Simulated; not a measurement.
**Which arrangement of a defect in bixbyite In2O3 is lowest?**

Calculated with an electronic-structure code (density functional theory, PAW, plane waves); no spin–orbit coupling unless a column names it. Supercell In30Y2O48, charge 0, a = 10.161 Å, b = 10.161 Å, c = 10.161 Å, α = 90.00°, β = 90.00°, γ = 90.00°, the single k point (¼, ¼, ¼) without its symmetry partners. All starts hold the same atoms, so total energies compare directly. Each was relaxed with PBEsol in a fixed cell; other functionals are single points on PBEsol atoms.

Starts (places in fractions of the cell):
- start 1: Y started on an In site and Y started on an In site, 8.80 Å apart on the ideal sites at (0.534, 0.500, 0.250; 0.034, 0.000, 0.750)
- start 2: Y started on an In site and Y started on an In site, 3.84 Å apart on the ideal sites at (0.534, 0.500, 0.250; 0.250, 0.250, 0.250)
- start 3: Y started on an In site and Y started on an In site, 3.36 Å apart on the ideal sites at (0.534, 0.500, 0.250; 0.750, 0.250, 0.250)
- start 4: Y started on an In site and Y started on an In site, 3.37 Å apart on the ideal sites at (0.534, 0.500, 0.250; 0.500, 0.250, 0.034)

**Question.** Which start is likely to end lowest, and by about how much?

**Answer.** PBEsol: start 4, by 0.07 eV over the next; r²SCAN: start 4, by 0.05 eV over the next; HSE06: start 4, by 0.05 eV over the next.

```csv
start,PBEsol energy above the lowest (eV),r²SCAN energy above the lowest (eV),HSE06 energy above the lowest (eV),"moment (μB; PBEsol, HSE06)",nearest atoms at the end (Å)
start 1,0.07,0.05,0.05,0 (no spin),"O 2.20, O 2.20, O 2.24, O 2.24"
start 2,0.14,0.13,0.12,0 (no spin),"O 2.18, O 2.20, O 2.23, O 2.24"
start 3,0.09,0.08,0.08,0 (no spin),"O 2.18, O 2.20, O 2.23, O 2.24"
start 4,0.00,0.00,0.00,0 (no spin),"O 2.19, O 2.19, O 2.24, O 2.24"
```

The functionals agree on the lowest. The two lowest structures lie within 0.05 eV by HSE06, inside the errors of such a cell. By HSE06, against the pair started farthest apart (start 1), the nearest (start 3) lies 0.03 eV higher, and the lowest (start 4) binds by 0.05 eV; the far pair isn't yet free of its partner and images.

Nearest atoms count from the first placed atom, else from the first vacant site. Each end is a point of small forces, not tested as a minimum, and a lower structure may exist that no start reached.

Wall time of the runs with 80 atoms in the input: r2SCAN single point (4 runs), 3.9 to 4.3 s each; PBEsol relaxation (4 runs), 3.7 to 4.8 s each; HSE06 single point (4 runs), 24 to 25 s each. They ran on one NVIDIA GB200 GPU, with 8 threads of Arm Neoverse V2. Launch command: `dft run in.yaml --threads 8 --pin off --max-ram 118750MiB --runs-dir r --events-out ev --progress --plain --backend cuda --devices 0, --max-vram 170GiB`. The times give a sense of scale, and aren't a controlled comparison. The hosts were shared with other jobs. The program was a development build.
